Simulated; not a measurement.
## Stability of a relaxed cell of IrSe

Atoms and cell were relaxed at zero pressure (-22.6 % in volume from the start). The relaxed cell:

```xyz
2
Lattice="0.0000 2.5758 2.5758 2.5758 0.0000 2.5758 2.5758 2.5758 0.0000" Properties=species:S:1:pos:R:3 pbc="T T T"
Ir    0.0000    0.0000    0.0000
Se    2.5758    2.5758    2.5758
```

Space group Fm-3m (No. 225); conventional cell a = 5.152 Å, b = 5.152 Å, c = 5.152 Å, α = 90.00°, β = 90.00°, γ = 90.00°.

Computed with plane-wave PAW DFT: r2SCAN, 500 eV cutoff, 10×10×10 Γ-centred mesh, cold occupations of width 0.113 eV. Spin: none; no U, no spin-orbit coupling.

Where does it lie against the elements?

0.425 eV an atom at 0 K against the elements' lowest computed crystals and the free molecules of gases, with no empirical correction.

Does it lie on the convex hull?

Among the phases that we computed and relaxed alike, the lowest mixture with other formulas is 25 % Ir + 75 % IrSe$_{2}$ (shares of atoms). The cell lies 736 meV an atom above it, so it would gain by splitting into them.

The start was: a known structure type with other elements put in, at an estimated volume. An invented cell need not be a known compound.

Caveats: differences under 20 meV an atom lie within the error of meshes and cutoff; no moments were allowed, so a magnetic state may lie lower; the relaxation keeps the start's symmetry, so a distorted cell may lie lower; no spin-orbit coupling, which can move compounds of heavy elements by tens of meV.

The run behind this (2 atoms in its input) took 26 s of wall time on 2 threads of Arm Neoverse V1. Command: `dft run input.yaml --threads 2 --pin off --max-ram 3584MiB --backend cpu --events-out ev --progress --plain --runs-dir out`. The host was shared, so the time is rough. The program was a development build.
